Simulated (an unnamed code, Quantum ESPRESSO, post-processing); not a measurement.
# Ag(111), 4 layers, one monolayer of S on fcc sites: capacitance across a vacuum gap, part 3 of 5

How does the Fermi level of Ag(111), 4 layers, one monolayer of S on fcc sites move as charge is added against a counter-electrode?

Quantum ESPRESSO 7.5; plane-wave DFT, PBE, GBRV ultrasoft pseudopotentials; geometry by the unnamed code with PAW datasets.

So far. Step 3 (SCF with pw.x: charge -0.0217 e): Gauss's law asks for a slope of 180.95 q/A = -0.542 eV/Å in the gap; the run gives -0.542. Step 4 (Ground state: charge -0.0109 e): The electrode's potential over the Fermi level goes from 3.141 to 4.394 eV, the far face's from 4.452 to 4.451 eV.

### 5. Self-consistent run

q2.in reads:

```
&control
  prefix = 'q2'
  outdir = './out'
  pseudo_dir = './pseudo'
  calculation = 'scf'
  tprnfor = .true.
/
&system
  ibrav = 0
  nat = 5
  ntyp = 2
  ecutwfc = 40
  ecutrho = 200
  occupations = 'smearing'
  smearing = 'mv'
  degauss = 0.02
  assume_isolated = 'esm'
  esm_bc = 'bc3'
  tot_charge = 0.0
/
&electrons
  conv_thr = 1e-08
  mixing_beta = 0.4
  electron_maxstep = 120
  mixing_mode = 'local-TF'
  startingpot = 'file'
/
ATOMIC_SPECIES
  Ag  107.8682  ag_pbe_v1.4.uspp.F.UPF
  S   32.0600  s_pbe_v1.4.uspp.F.UPF
CELL_PARAMETERS angstrom
  2.89206673507891 0.00000000002887 0.00000000000000
  1.44603336751446 2.50460326203269 0.00000000000000
  0.00000000000000 0.00000000000000 25.08408780300000
ATOMIC_POSITIONS crystal
  Ag  -0.000000000000 -0.000000000000 -0.103868580751
  Ag  0.333333333333 0.333333333333 -0.009730710551
  Ag  0.666666666667 0.666666666667 0.086340032465
  Ag  -0.000000000000 -0.000000000000 0.182256196770
  S   0.333333333333 0.333333333333 0.268889530785
K_POINTS automatic
  12 12 1 0 0 0
```

Launch:

```console
$ cp -r out/q1.save out/q2.save
$ OMP_NUM_THREADS=1 mpirun -n 4 pw.x -nk 4 -in q2.in > q2.out
```

The log of the run:

```text
[banner, memory and clock lines left out]
Program PWSCF v.7.5 starts
[...]
Message from routine setup:
[...]
number of electrons       =        82.00
     number of Kohn-Sham states=           49
     kinetic-energy cutoff     =      40.0000  Ry
     charge density cutoff     =     200.0000  Ry
[...]
number of k points=    19  Marzari-Vanderbilt smearing, width (Ry)=  0.0200
[...]
Dense  grid:    58797 G-vectors     FFT dimensions: (  25,  25, 216)
[...]
The initial density is read from file :
[...]
negative rho (up, down):  2.002E-03 0.000E+00
     Starting wfcs are   56 randomized atomic wfcs
[...]
negative rho (up, down):  2.273E-03 0.000E+00
[...]
estimated scf accuracy    <       0.97725694 Ry
[...]
negative rho (up, down):  2.859E-03 0.000E+00
[...]
estimated scf accuracy    <       0.31895279 Ry
[...]
negative rho (up, down):  2.233E-03 0.000E+00
[...]
estimated scf accuracy    <       0.00928192 Ry
[...]
negative rho (up, down):  1.828E-03 0.000E+00
[...]
estimated scf accuracy    <       0.00402697 Ry
[...]
negative rho (up, down):  1.210E-03 0.000E+00
[...]
estimated scf accuracy    <       0.00218170 Ry
[...]
negative rho (up, down):  9.564E-04 0.000E+00
[...]
estimated scf accuracy    <       0.00714350 Ry
[...]
negative rho (up, down):  7.391E-04 0.000E+00
[...]
estimated scf accuracy    <       0.00237622 Ry
[...]
negative rho (up, down):  8.769E-04 0.000E+00
[...]
estimated scf accuracy    <       0.00173682 Ry
[...]
negative rho (up, down):  1.032E-03 0.000E+00
[...]
estimated scf accuracy    <       0.00030889 Ry
[...]
negative rho (up, down):  1.111E-03 0.000E+00
[...]
estimated scf accuracy    <       0.00016978 Ry
[...]
negative rho (up, down):  1.499E-03 0.000E+00
[...]
estimated scf accuracy    <       0.00023974 Ry
[...]
negative rho (up, down):  1.661E-03 0.000E+00
[...]
estimated scf accuracy    <       0.00002607 Ry
[...]
negative rho (up, down):  1.681E-03 0.000E+00
[...]
estimated scf accuracy    <       0.00002354 Ry
[...]
negative rho (up, down):  1.979E-03 0.000E+00
[...]
estimated scf accuracy    <       0.00002104 Ry
[...]
negative rho (up, down):  1.994E-03 0.000E+00
[...]
estimated scf accuracy    <       0.00000325 Ry
[...]
negative rho (up, down):  1.971E-03 0.000E+00
[...]
estimated scf accuracy    <       0.00000073 Ry
[...]
negative rho (up, down):  1.997E-03 0.000E+00
[...]
estimated scf accuracy    <       0.00000059 Ry
[...]
negative rho (up, down):  2.018E-03 0.000E+00
[...]
estimated scf accuracy    <       0.00000006 Ry
[...]
negative rho (up, down):  2.017E-03 0.000E+00
[...]
estimated scf accuracy    <       0.00000007 Ry
[...]
negative rho (up, down):  2.013E-03 0.000E+00
[...]
estimated scf accuracy    <       0.00000005 Ry
[...]
negative rho (up, down):  2.022E-03 0.000E+00
[...]
the Fermi energy is    -5.6673 ev
!    total energy              =   -1206.48728255 Ry
     estimated scf accuracy    <          8.8E-09 Ry
     smearing contrib. (-TS)   =      -0.00166419 Ry
     internal energy E=F+TS    =   -1206.48561836 Ry
[...]
one-electron contribution = -116751.35368786 Ry
     hartree contribution      =   58351.08061256 Ry
     xc contribution           =    -124.24811868 Ry
     ewald contribution        =   57318.03557562 Ry
     convergence has been achieved in  21 iterations
     negative rho (up, down):  2.022E-03 0.000E+00
[...]
Total force =     0.007396     Total SCF correction =     0.001055
[...]
```

Numbers from this step:

```
Fermi energy                                                   : -5.667 eV
vacuum line at the lower end of the cell, over the Fermi level : 4.461 eV
slope of the potential above                                   : -3.69e-5 eV/Å
vacuum line at the upper end of the cell, over the Fermi level : 5.667 eV
```

The run needed 21 iterations to bring the estimated error under 1e-08 Ry.

The electrode's potential over the Fermi level goes from 4.394 to 5.667 eV, the far face's from 4.451 to 4.461 eV.

### 6. Self-consistent run: charge 0.0109 e

q3.in, as its differences from the input of step 5:

```diff
@@ -1,3 +1,3 @@
 &control
-  prefix = 'q2'
+  prefix = 'q3'
   outdir = './out'
@@ -18,3 +18,3 @@
   esm_bc = 'bc3'
-  tot_charge = 0.0
+  tot_charge = 0.0109
 /
```

Launch:

```console
$ cp -r out/q2.save out/q3.save
$ OMP_NUM_THREADS=1 mpirun -n 4 pw.x -nk 4 -in q3.in > q3.out
```

The log of the run:

```text
[banner, memory and clock lines left out]
Program PWSCF v.7.5 starts
[...]
Message from routine setup:
[...]
number of electrons       =        81.99
     number of Kohn-Sham states=           49
     kinetic-energy cutoff     =      40.0000  Ry
     charge density cutoff     =     200.0000  Ry
[...]
number of k points=    19  Marzari-Vanderbilt smearing, width (Ry)=  0.0200
[...]
Dense  grid:    58797 G-vectors     FFT dimensions: (  25,  25, 216)
[...]
The initial density is read from file :
[...]
negative rho (up, down):  2.022E-03 0.000E+00
     Starting wfcs are   56 randomized atomic wfcs
[...]
negative rho (up, down):  2.281E-03 0.000E+00
[...]
estimated scf accuracy    <       0.97499862 Ry
[...]
negative rho (up, down):  2.853E-03 0.000E+00
[...]
estimated scf accuracy    <       0.31457808 Ry
[...]
negative rho (up, down):  2.230E-03 0.000E+00
[...]
estimated scf accuracy    <       0.00786344 Ry
[...]
negative rho (up, down):  1.836E-03 0.000E+00
[...]
estimated scf accuracy    <       0.00317521 Ry
[...]
negative rho (up, down):  1.243E-03 0.000E+00
[...]
estimated scf accuracy    <       0.00203873 Ry
[...]
negative rho (up, down):  9.625E-04 0.000E+00
[...]
estimated scf accuracy    <       0.00492761 Ry
[...]
negative rho (up, down):  7.685E-04 0.000E+00
[...]
estimated scf accuracy    <       0.00141252 Ry
[...]
negative rho (up, down):  9.247E-04 0.000E+00
[...]
estimated scf accuracy    <       0.00164107 Ry
[...]
negative rho (up, down):  1.081E-03 0.000E+00
[...]
estimated scf accuracy    <       0.00017216 Ry
[...]
negative rho (up, down):  1.118E-03 0.000E+00
[...]
estimated scf accuracy    <       0.00017705 Ry
[...]
negative rho (up, down):  1.365E-03 0.000E+00
[...]
estimated scf accuracy    <       0.00017739 Ry
[...]
negative rho (up, down):  1.588E-03 0.000E+00
[...]
estimated scf accuracy    <       0.00005531 Ry
[...]
negative rho (up, down):  1.830E-03 0.000E+00
[...]
estimated scf accuracy    <       0.00005744 Ry
[...]
negative rho (up, down):  1.908E-03 0.000E+00
[...]
estimated scf accuracy    <       0.00000681 Ry
[...]
negative rho (up, down):  1.893E-03 0.000E+00
[...]
estimated scf accuracy    <       0.00000313 Ry
[...]
negative rho (up, down):  2.011E-03 0.000E+00
[...]
estimated scf accuracy    <       0.00000130 Ry
[...]
negative rho (up, down):  2.014E-03 0.000E+00
[...]
estimated scf accuracy    <       0.00000032 Ry
[...]
negative rho (up, down):  2.014E-03 0.000E+00
[...]
estimated scf accuracy    <       0.00000007 Ry
[...]
negative rho (up, down):  2.023E-03 0.000E+00
[...]
estimated scf accuracy    <       0.00000006 Ry
[...]
negative rho (up, down):  2.039E-03 0.000E+00
[...]
estimated scf accuracy    <       0.00000002 Ry
[...]
negative rho (up, down):  2.041E-03 0.000E+00
[...]
the Fermi energy is    -6.9489 ev
!    total energy              =   -1206.48221977 Ry
     estimated scf accuracy    <          9.9E-09 Ry
     smearing contrib. (-TS)   =      -0.00159250 Ry
     internal energy E=F+TS    =   -1206.48062727 Ry
[...]
one-electron contribution = -116743.64917934 Ry
     hartree contribution      =   58343.37403572 Ry
     xc contribution           =    -124.24105927 Ry
     ewald contribution        =   57318.03557562 Ry
     convergence has been achieved in  21 iterations
     negative rho (up, down):  2.041E-03 0.000E+00
[...]
Total force =     0.007400     Total SCF correction =     0.001159
[...]
```

This step gave:

```
Fermi energy                                                   : -6.949 eV
slope of the potential above                                   : 0.2720 eV/Å
vacuum line at the upper end of the cell, over the Fermi level : 6.949 eV
```

The electrode's potential over the Fermi level goes from 5.667 to 6.949 eV, the far face's from 4.461 to 4.461 eV.

### 7. SCF with pw.x: charge 0.0217 e

q4.in, as its differences from the input of step 6:

```diff
@@ -1,3 +1,3 @@
 &control
-  prefix = 'q3'
+  prefix = 'q4'
   outdir = './out'
@@ -18,3 +18,3 @@
   esm_bc = 'bc3'
-  tot_charge = 0.0109
+  tot_charge = 0.0217
 /
```

Launch:

```console
$ cp -r out/q3.save out/q4.save
$ OMP_NUM_THREADS=1 mpirun -n 4 pw.x -nk 4 -in q4.in > q4.out
```

The log of the run:

```text
[banner, memory and clock lines left out]
Program PWSCF v.7.5 starts
[...]
Message from routine setup:
[...]
number of electrons       =        81.98
     number of Kohn-Sham states=           49
     kinetic-energy cutoff     =      40.0000  Ry
     charge density cutoff     =     200.0000  Ry
[...]
number of k points=    19  Marzari-Vanderbilt smearing, width (Ry)=  0.0200
[...]
Dense  grid:    58797 G-vectors     FFT dimensions: (  25,  25, 216)
[...]
The initial density is read from file :
[...]
negative rho (up, down):  2.041E-03 0.000E+00
     Starting wfcs are   56 randomized atomic wfcs
[...]
negative rho (up, down):  2.283E-03 0.000E+00
[...]
estimated scf accuracy    <       0.96952602 Ry
[...]
negative rho (up, down):  2.834E-03 0.000E+00
[...]
estimated scf accuracy    <       0.30838520 Ry
[...]
negative rho (up, down):  2.209E-03 0.000E+00
[...]
estimated scf accuracy    <       0.00701374 Ry
[...]
negative rho (up, down):  1.824E-03 0.000E+00
[...]
estimated scf accuracy    <       0.00255271 Ry
[...]
negative rho (up, down):  1.266E-03 0.000E+00
[...]
estimated scf accuracy    <       0.00181262 Ry
[...]
negative rho (up, down):  9.977E-04 0.000E+00
[...]
estimated scf accuracy    <       0.00342314 Ry
[...]
negative rho (up, down):  7.962E-04 0.000E+00
[...]
estimated scf accuracy    <       0.00085998 Ry
[...]
negative rho (up, down):  9.369E-04 0.000E+00
[...]
estimated scf accuracy    <       0.00153405 Ry
[...]
negative rho (up, down):  1.121E-03 0.000E+00
[...]
estimated scf accuracy    <       0.00015770 Ry
[...]
negative rho (up, down):  1.181E-03 0.000E+00
[...]
estimated scf accuracy    <       0.00016764 Ry
[...]
negative rho (up, down):  1.516E-03 0.000E+00
[...]
estimated scf accuracy    <       0.00013891 Ry
[...]
negative rho (up, down):  1.603E-03 0.000E+00
[...]
estimated scf accuracy    <       0.00004739 Ry
[...]
negative rho (up, down):  1.862E-03 0.000E+00
[...]
estimated scf accuracy    <       0.00003508 Ry
[...]
negative rho (up, down):  1.969E-03 0.000E+00
[...]
estimated scf accuracy    <       0.00000170 Ry
[...]
negative rho (up, down):  1.943E-03 0.000E+00
[...]
estimated scf accuracy    <       0.00000207 Ry
[...]
negative rho (up, down):  1.963E-03 0.000E+00
[...]
estimated scf accuracy    <       0.00000128 Ry
[...]
negative rho (up, down):  2.041E-03 0.000E+00
[...]
estimated scf accuracy    <       0.00000131 Ry
[...]
negative rho (up, down):  2.030E-03 0.000E+00
[...]
estimated scf accuracy    <       0.00000187 Ry
[...]
negative rho (up, down):  2.039E-03 0.000E+00
[...]
estimated scf accuracy    <       0.00000064 Ry
[...]
negative rho (up, down):  2.041E-03 0.000E+00
[...]
estimated scf accuracy    <       0.00000004 Ry
[...]
negative rho (up, down):  2.043E-03 0.000E+00
[...]
estimated scf accuracy    <       0.00000002 Ry
[...]
negative rho (up, down):  2.046E-03 0.000E+00
[...]
estimated scf accuracy    <       0.00000002 Ry
[...]
negative rho (up, down):  2.057E-03 0.000E+00
[...]
estimated scf accuracy    <       0.00000001 Ry
[...]
negative rho (up, down):  2.058E-03 0.000E+00
[...]
the Fermi energy is    -8.2233 ev
!    total energy              =   -1206.47619339 Ry
     estimated scf accuracy    <          4.9E-09 Ry
     smearing contrib. (-TS)   =      -0.00151676 Ry
     internal energy E=F+TS    =   -1206.47467663 Ry
[...]
one-electron contribution = -116735.93320075 Ry
     hartree contribution      =   58335.65670823 Ry
     xc contribution           =    -124.23375973 Ry
     ewald contribution        =   57318.03557562 Ry
     convergence has been achieved in  24 iterations
     negative rho (up, down):  2.058E-03 0.000E+00
[...]
Total force =     0.007361     Total SCF correction =     0.000619
[...]
```

This step gave:

- Fermi energy: -8.223 eV
- vacuum line at the lower end of the cell, over the Fermi level: 4.448 eV
- slope of the potential above: 0.5415 eV/Å
- vacuum line at the upper end of the cell, over the Fermi level: 8.223 eV

The electrode's potential over the Fermi level goes from 6.949 to 8.223 eV, the far face's from 4.461 to 4.448 eV.

### 8. Ground state: charge 0.0435 e

q5.in, as its differences from the input of step 7:

```diff
@@ -1,3 +1,3 @@
 &control
-  prefix = 'q4'
+  prefix = 'q5'
   outdir = './out'
@@ -18,3 +18,3 @@
   esm_bc = 'bc3'
-  tot_charge = 0.0217
+  tot_charge = 0.0435
 /
```

Launch:

```console
$ cp -r out/q4.save out/q5.save
$ OMP_NUM_THREADS=1 mpirun -n 4 pw.x -nk 4 -in q5.in > q5.out
```

The log of the run:

```text
[banner, memory and clock lines left out]
Program PWSCF v.7.5 starts
[...]
Message from routine setup:
[...]
number of electrons       =        81.96
     number of Kohn-Sham states=           49
     kinetic-energy cutoff     =      40.0000  Ry
     charge density cutoff     =     200.0000  Ry
[...]
number of k points=    19  Marzari-Vanderbilt smearing, width (Ry)=  0.0200
[...]
Dense  grid:    58797 G-vectors     FFT dimensions: (  25,  25, 216)
[...]
The initial density is read from file :
[...]
negative rho (up, down):  2.057E-03 0.000E+00
     Starting wfcs are   56 randomized atomic wfcs
[...]
negative rho (up, down):  3.740E-03 0.000E+00
[...]
estimated scf accuracy    <       4.13634023 Ry
[...]
negative rho (up, down):  5.353E-03 0.000E+00
[...]
estimated scf accuracy    <       1.15870309 Ry
[...]
negative rho (up, down):  3.927E-03 0.000E+00
[...]
estimated scf accuracy    <       0.01942887 Ry
[...]
negative rho (up, down):  2.159E-03 0.000E+00
[...]
estimated scf accuracy    <       0.03606747 Ry
[...]
negative rho (up, down):  1.944E-03 0.000E+00
[...]
estimated scf accuracy    <       0.00681673 Ry
[...]
negative rho (up, down):  7.377E-04 0.000E+00
[...]
estimated scf accuracy    <       0.00537798 Ry
[...]
negative rho (up, down):  3.874E-04 0.000E+00
[...]
estimated scf accuracy    <       0.00688528 Ry
[...]
negative rho (up, down):  3.358E-04 0.000E+00
[...]
estimated scf accuracy    <       0.01438629 Ry
[...]
negative rho (up, down):  5.379E-04 0.000E+00
[...]
estimated scf accuracy    <       0.00712986 Ry
[...]
negative rho (up, down):  6.980E-04 0.000E+00
[...]
estimated scf accuracy    <       0.00034242 Ry
[...]
negative rho (up, down):  6.384E-04 0.000E+00
[...]
estimated scf accuracy    <       0.00050313 Ry
[...]
negative rho (up, down):  1.165E-03 0.000E+00
[...]
estimated scf accuracy    <       0.00012214 Ry
[...]
negative rho (up, down):  1.474E-03 0.000E+00
[...]
estimated scf accuracy    <       0.00008063 Ry
[...]
negative rho (up, down):  1.728E-03 0.000E+00
[...]
estimated scf accuracy    <       0.00006456 Ry
[...]
negative rho (up, down):  1.938E-03 0.000E+00
[...]
estimated scf accuracy    <       0.00001934 Ry
[...]
negative rho (up, down):  1.955E-03 0.000E+00
[...]
estimated scf accuracy    <       0.00000865 Ry
[...]
negative rho (up, down):  2.052E-03 0.000E+00
[...]
estimated scf accuracy    <       0.00001512 Ry
[...]
negative rho (up, down):  2.047E-03 0.000E+00
[...]
estimated scf accuracy    <       0.00000794 Ry
[...]
negative rho (up, down):  2.074E-03 0.000E+00
[...]
estimated scf accuracy    <       0.00000099 Ry
[...]
negative rho (up, down):  2.065E-03 0.000E+00
[...]
estimated scf accuracy    <       0.00000020 Ry
[...]
negative rho (up, down):  2.077E-03 0.000E+00
[...]
estimated scf accuracy    <       0.00000007 Ry
[...]
negative rho (up, down):  2.081E-03 0.000E+00
[...]
estimated scf accuracy    <       0.00000046 Ry
[...]
negative rho (up, down):  2.082E-03 0.000E+00
[...]
estimated scf accuracy    <       0.00000034 Ry
[...]
negative rho (up, down):  2.087E-03 0.000E+00
[...]
estimated scf accuracy    <       0.00000014 Ry
[...]
negative rho (up, down):  2.092E-03 0.000E+00
[...]
estimated scf accuracy    <       0.00000007 Ry
[...]
negative rho (up, down):  2.093E-03 0.000E+00
[...]
estimated scf accuracy    <       0.00000002 Ry
[...]
negative rho (up, down):  2.089E-03 0.000E+00
[...]
estimated scf accuracy    <       0.00000001 Ry
[...]
negative rho (up, down):  2.090E-03 0.000E+00
[...]
estimated scf accuracy    <       0.00000001 Ry
[...]
negative rho (up, down):  2.091E-03 0.000E+00
[...]
estimated scf accuracy    <       0.00000001 Ry
[...]
negative rho (up, down):  2.093E-03 0.000E+00
[...]
estimated scf accuracy    <       0.00000001 Ry
[...]
negative rho (up, down):  2.087E-03 0.000E+00
[...]
the Fermi energy is   -10.8151 ev
!    total energy              =   -1206.46093854 Ry
     estimated scf accuracy    <          1.9E-09 Ry
     smearing contrib. (-TS)   =      -0.00134798 Ry
     internal energy E=F+TS    =   -1206.45959056 Ry
[...]
one-electron contribution = -116720.36838738 Ry
     hartree contribution      =   58320.09235624 Ry
     xc contribution           =    -124.21913505 Ry
     ewald contribution        =   57318.03557562 Ry
     convergence has been achieved in  31 iterations
     negative rho (up, down):  2.087E-03 0.000E+00
[...]
Total force =     0.007447     Total SCF correction =     0.000355
[...]
```

This step gave:

* Fermi energy: -10.82 eV
* vacuum line at the lower end of the cell, over the Fermi level: 4.453 eV
* slope of the potential above: 1.085 eV/Å
* vacuum line at the upper end of the cell, over the Fermi level: 10.81 eV

The electrode's potential over the Fermi level goes from 8.223 to 10.814 eV, the far face's from 4.448 to 4.453 eV.

Gauss's law asks for a slope of 180.95 q/A = 1.087 eV/Å in the gap; the run gives 1.085.

Each curve counts from the Fermi level of its own run.

The potential energy (potential at -0.0217 e) oscillates, so the rows of the table below give means over windows of 2.38 Å about each position, cut where the curve ends. Its maxima inside the range that stand out by 2 % of the span (Å: eV): -1.4: 0.741, 0.9: 1.01, 3.4: 1.08, 5.7: 0.500, 8.6: 5.08. Its minima: -2.5: -22.4, -0.2: -22.8, 2.2: -22.6, 4.5: -22.7, 6.7: -17.3.

The runs together. Table of potential energy by z; means over each step:

```tsv
z (Å)	potential at -0.0217 e (eV)	potential at -0.0109 e (eV)	potential at 0 e (eV)	potential at 0.0109 e (eV)	potential at 0.0217 e (eV)	potential at 0.0435 e (eV)
-11.35	4.45	4.45	4.46	4.46	4.45	4.45
-8.97	4.45	4.45	4.46	4.46	4.45	4.45
-6.59	4.44	4.44	4.45	4.45	4.44	4.45
-4.21	1.70	1.70	1.71	1.71	1.70	1.70
-1.83	-8.87	-8.87	-8.86	-8.86	-8.87	-8.87
0.55	-8.54	-8.54	-8.54	-8.54	-8.55	-8.54
2.93	-8.58	-8.58	-8.57	-8.57	-8.57	-8.57
5.31	-9.55	-9.55	-9.54	-9.53	-9.53	-9.51
7.69	-2.37	-2.29	-2.21	-2.12	-2.04	-1.86
10.07	4.47	5.06	5.66	6.27	6.88	8.12
```

### 9. Potential against charge, and the capacitance

This step gave:

| Item | Value |
| --- | --- |
| mean capacitance (straight-line fit) | 1.879 μF/cm² |
| effective gap ε₀/C | 4.712 Å |

Table of electrode's potential less the Fermi level by charge of the slab:

```tsv
charge of the slab (1e13 e/cm²)	electrode's potential less the Fermi level (eV)
-3.00	3.14
-1.50	4.39
0.00	5.67
1.50	6.95
3.00	8.22
6.01	10.8
```

The differential capacitance by charge of the slab:

```tsv
charge of the slab (1e13 e/cm²)	differential capacitance (μF/cm²)
-2.25	1.91
-0.75	1.89
0.75	1.88
2.25	1.88
4.50	1.86
```

(Continued in part 4 of 5.)

[Logs are printed without paths, hosts, clocks, repeated set-up lines and the standing remarks that a program may print on its own settings, such as how far it seeks lower states.]

[Hosts, paths, dates, database ids (printed as entryN), source tags and the programs' standing remarks are cut or masked in the printed files.]

[Maps of the electrostatic potential energy from the unnamed code leave out the sawtooth potential of an applied field or a dipole correction, so their vacuum need not be flat; planar profiles and work functions include it.]
